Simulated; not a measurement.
**A strain series on K₂Te (antifluorite): isotropic on every length**

K₂Te built on the antifluorite prototype, relaxed with r2SCAN in a PAW code, then strained (isotropic on every length; changes of length per length, axes as in the cell below) with the atoms relaxed again within the symmetry that is left. The symmetry is Fm-3m (No. 225, cubic); a = 8.182 Å in the conventional setting, 45.64 Å³ an atom. Around Te lie 8 K at 3.54 Å; around K lie 4 Te at 3.54 Å. (Simulation; spin polarisation is off.)

```
CELL_PARAMETERS angstrom
0.00000 4.09087 4.09087
4.09087 0.00000 4.09087
4.09087 4.09087 0.00000
ATOMIC_POSITIONS crystal
Te 0.00000 0.00000 0.00000
K 0.25000 0.25000 0.25000
K 0.75000 0.75000 0.75000
```

Gaps are the least over each mesh (PBE 6×6×6, r2SCAN 6×6×6, HSE06 4×4×4 when unstrained) and the special points, which keep their unstrained names; stress is the change from the unstrained cell, compression positive.

```
strain (%)  gap, PBE (eV)  gap, r2SCAN (eV)  gap, HSE06 (eV)  edges, HSE06  mean stress, r2SCAN (GPa)  energy rise, r2SCAN (meV/atom)
      -4.0          2.466             2.879            3.260         U → Γ                      +2.29                            33.8
       0.0          2.183             2.591            2.935         L → Γ                       0.00                             0.0
     +0.48          2.149             2.557            2.898         L → Γ                      -0.20                             0.4
     +0.49          2.148             2.557            2.897         L → Γ                      -0.20                             0.4
```

With HSE06 the edges change from U → Γ (indirect) to L → Γ (indirect) between -4.0 and 0.0 %. With r2SCAN the edges change from U → Γ (indirect) to L → Γ (indirect) between -4.0 and 0.0 %. With PBE the edges change from U → Γ (indirect) to L → Γ (indirect) between -4.0 and 0.0 %.

No spin-orbit coupling is included; it can move band edges with weight on the heavy atoms by tenths of an eV.

The meshes of the hybrids are coarse, so their gaps aren't converged to the digits shown.

Wall time of the runs with 3 atoms in the input: PBE single point (4 runs), 0.96 to 2.5 s each; r2SCAN single point (4 runs), 2.2 to 6.3 s each; HSE06 single point (4 runs), 31 to 87 s each. They ran on 2 to 4 threads of Arm Neoverse N1 (where recorded). Each time covers all that its run computed. Some hosts were shared, so the times are rough. The program was a development build.
